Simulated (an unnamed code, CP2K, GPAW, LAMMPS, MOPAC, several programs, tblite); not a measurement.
# Zn2SeS from cheap methods to r2SCAN

Zn2SeS is computed with 12 methods, from the cheapest up to r2SCAN.

Computed with LAMMPS, MOPAC, tblite, CP2K, GPAW, the unnamed code (versions at each run) (no spin polarisation, static lattice; gaps from single points on the cell relaxed beforehand with r²SCAN, unless a step's input says otherwise).

### Step 1. The structure to begin with

The structure is trigonal, space group R3m (No. 160). Conventional cell: a = 3.908 Å, b = 3.908 Å, c = 19.162 Å, α = 90.00°, β = 90.00°, γ = 120.00°. S (site symmetry 3m) is surrounded by 4 Zn at 2.33 to 2.37 Å. Se (site symmetry 3m) has 4 Zn at 2.42 to 2.45 Å as nearest neighbours. Zn (site symmetry 3m) has 3 S at 2.37 Å and 1 Se at 2.45 Å as nearest neighbours. Zn (site symmetry 3m) has 1 S at 2.33 Å and 3 Se at 2.42 Å as nearest neighbours.

As a file:

```cif
data_structure
_symmetry_space_group_name_H-M 'P 1'
_symmetry_Int_Tables_number 1
_cell_length_a 6.7740
_cell_length_b 6.7740
_cell_length_c 6.7740
_cell_angle_alpha 33.529
_cell_angle_beta 33.529
_cell_angle_gamma 33.529
_cell_volume 84.47
loop_
_atom_site_label
_atom_site_type_symbol
_atom_site_fract_x
_atom_site_fract_y
_atom_site_fract_z
_atom_site_occupancy
S1 S 0.99961 0.99961 0.99961 1
Se1 Se 0.50056 0.50056 0.50056 1
Zn1 Zn 0.62861 0.62861 0.62861 1
Zn2 Zn 0.12123 0.12123 0.12123 1
```

The structure type (ordered alloy on zincblende lattice) is imposed and need not be the compound's stable one.

**Question.** The methods are CdTeZnSeHgS0.sw, PM6, PM7, GFN1-xTB (tblite), GFN2-xTB (tblite), PBE/DZVP, PBE/single-zeta, PBE/SZV, coarse PBE, GLLB-SC, PBE, r2SCAN. What gap does r2SCAN give on this cell, and which other methods (full PBE left aside) come nearest to r2SCAN and farthest in gap, volume and bulk modulus?

| quantity | value |
| --- | --- |
| r2SCAN | gap 2.04 eV, 21.12 Å³/atom, B₀ 72 GPa |
| gap: nearest and farthest of the other methods | PM7, PBE/SZV (about 0.10 eV off); GFN1-xTB (tblite) (-2.04 eV) |
| volume: nearest and farthest of the other methods | PM7 (+1.2 %), GFN2-xTB (tblite) (+9.3 %) |
| bulk modulus: nearest and farthest of the other methods | PBE/SZV (+2 %), GFN2-xTB (tblite) (-45 %) |

In words: For the gap (full PBE left aside), PM7, PBE/SZV tie for nearest to r2SCAN; GFN1-xTB (tblite) is farthest. For the volume, of the 5 methods compared (full PBE left aside), PM7 comes nearest to r2SCAN and GFN2-xTB (tblite) is farthest. For the bulk modulus, of the 5 methods compared (full PBE left aside), PBE/SZV comes nearest to r2SCAN and GFN2-xTB (tblite) is farthest. Classical potentials are fitted to lattice constants of common crystals, so a close volume there is built in, not predicted. A minimal basis or a coarse cutoff and mesh shifts results by its own error, so closeness to r2SCAN can be chance. Cluster runs see only the k-points that fold onto the zone centre, so their gaps can miss the band edges. GLLB-SC is compared with its derivative discontinuity added. No volume is given for PM6, GFN1-xTB (tblite), PBE/single-zeta, coarse PBE, which can hide a larger miss. CPU times on this cell: r2SCAN (48 s). GFN1-xTB (tblite) disagrees with r2SCAN even on whether there is a gap. r2SCAN is a yardstick, not the truth: it usually gives gaps below the measured ones.

Hardware for the timed runs behind this: 1 to 2 threads of Arm Neoverse V1. The hosts were shared with other jobs. The unnamed code was a development build.
